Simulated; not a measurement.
**Structure search: one B6C candidate**

All numbers below come from DFT PBE, scalar-relativistic, plane waves, PAW. Cutoff 420 eV, Gaussian smearing, Γ-centred meshes. Cell and atoms relax first on a coarse mesh, the cell is then made exact in the group found at 0.06 to 0.08 Å, and last on a converged mesh; the steps can't lower the symmetry of their start. No spin polarisation.

This trial cell of B6C was written down by chemical analogy (R-3m, No. 166). Its size is a guess.

```
B C
1.0
     2.75000    1.58771    4.13333
    -2.75000    1.58771    4.13333
     0.00000   -3.17543    4.13333
B C
12 2
Direct
  0.80100 0.32000 0.80100
  0.80100 0.80100 0.32000
  0.32000 0.80100 0.80100
  0.19900 0.19900 0.68000
  0.68000 0.19900 0.19900
  0.19900 0.68000 0.19900
  0.99300 0.67500 0.99300
  0.67500 0.99300 0.99300
  0.99300 0.99300 0.67500
  0.00700 0.32500 0.00700
  0.00700 0.00700 0.32500
  0.32500 0.00700 0.00700
  0.62300 0.62300 0.62300
  0.37700 0.37700 0.37700
```

The zero of energy is the elements' standard structures at the same level; no fitted shifts are applied.

Task: Describe the relaxed structure.

Result: The symmetry stays R-3m (No. 166). The volume per atom grows by 0.7 %, from 7.7 to 7.8 Å³. The shortest distance stays 1.54 Å (B–C). Conventional cell: a = 5.555 Å, c = 12.243 Å. B on its first site has 1 C at 1.54 Å and 5 B at 1.78–1.80 Å; B on its second site has 6 B at 1.71–1.87 Å; C is surrounded by 3 B at 1.54 Å.

```yaml
crystal:
  lattice:
    - [2.77756, 1.60363, 4.08106]
    - [-2.77756, 1.60363, 4.08106]
    - [0.00000, -3.20726, 4.08106]
  atoms:
    - { symbol: B, position: [0.80091, 0.32080, 0.80091] }
    - { symbol: B, position: [0.80091, 0.80091, 0.32080] }
    - { symbol: B, position: [0.32080, 0.80091, 0.80091] }
    - { symbol: B, position: [0.19909, 0.19909, 0.67920] }
    - { symbol: B, position: [0.67920, 0.19909, 0.19909] }
    - { symbol: B, position: [0.19909, 0.67920, 0.19909] }
    - { symbol: B, position: [0.00056, 0.66436, 0.00056] }
    - { symbol: B, position: [0.66436, 0.00056, 0.00056] }
    - { symbol: B, position: [0.00056, 0.00056, 0.66436] }
    - { symbol: B, position: [0.99944, 0.33564, 0.99944] }
    - { symbol: B, position: [0.99944, 0.99944, 0.33564] }
    - { symbol: B, position: [0.33564, 0.99944, 0.99944] }
    - { symbol: C, position: [0.63085, 0.63085, 0.63085] }
    - { symbol: C, position: [0.36915, 0.36915, 0.36915] }
```

Task: How does it come out in energy, and is it a metal?

Result:

- Formation energy: −0.02 eV/atom
- Gap on the 6×6×6 mesh of the 14-atom cell: 0 eV (a metal)

The formation energy is too near zero to say whether this cell lies below the elements.

The last run used Gaussian smearing of 0.10 eV. For metals, differences of a few meV/atom aren't resolved. The reference form of C is held partly by dispersion forces, which this level lacks. A later test with randomly moved atoms came back to the same energy, though modes that don't fit the test's cell weren't probed.

Wall time of the runs with 14 atoms in the input, where recorded: PBE cell relaxation (2 runs), 30 to 36 s each; PBE single point (2 runs), 38 s each. They ran on one thread of Arm Neoverse V1. Launch command: `dft run input.yaml --threads 1 --pin off --max-ram 2560MiB --backend cpu --events-out ev --progress --plain --runs-dir out`. The times give a sense of scale, and aren't a controlled comparison. The hosts were shared, and the program was a development build.
